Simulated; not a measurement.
**Two states of MgCrF$_{6}$**

```
Cr F Mg
1.0
     5.02114   -0.00100   -0.00838
    -2.51144    4.34044   -0.00091
    -0.00664   -2.89836    4.32668
Cr F Mg
1 6 1
Direct
  0.98790 0.96642 0.98859
  0.26684 0.91859 0.77021
  0.84859 0.10000 0.73038
  0.65064 0.51563 0.73640
  0.74515 0.11097 0.23044
  0.18354 0.94881 0.27516
  0.34643 0.47358 0.22867
  0.49048 0.01280 0.50914
```

Level: PBE, with U = 5.95 eV and J = 0.97 eV on Cr d (all-electron-ortho-atomic projectors); 420 eV; 5×5×4 (shifted by 0, 0.5, 0 steps) mesh; cold occupations (width 0.1107 eV); the program, fixed geometry.

State A: Cr1 up (collinear spin). State B: no moments (no spin polarisation).

**Question.** Compare the two self-consistent states.

**Answer.** State A is lower by 308.2 meV an atom at zero smearing.

```json
{"state": "A", "free energy (meV/atom)": "0.0", "largest moment in a small sphere (μB)": "1.56", "net moment (μB/cell)": "2.00", "gap on mesh (eV)": "1.41", "pressure (GPa)": "8.3", "largest force (eV/Å)": "4.64"}
{"state": "B", "free energy (meV/atom)": "308.2", "largest moment in a small sphere (μB)": "0.00", "net moment (μB/cell)": "0.00", "gap on mesh (eV)": "0.83", "pressure (GPa)": "7.7", "largest force (eV/Å)": "3.76"}
```

Origin: a strained cell with displaced atoms, so it need not be a known compound. Caveats: an odd or shifted mesh can miss the band edges, so this level's true gap may be smaller; atoms or cell far from equilibrium.

Run times: of two timed runs behind this (inputs of 8 atoms), the shorter took 66 s of wall time and the longer 1.8 min, on one thread (processor not recorded). The program was a development build.
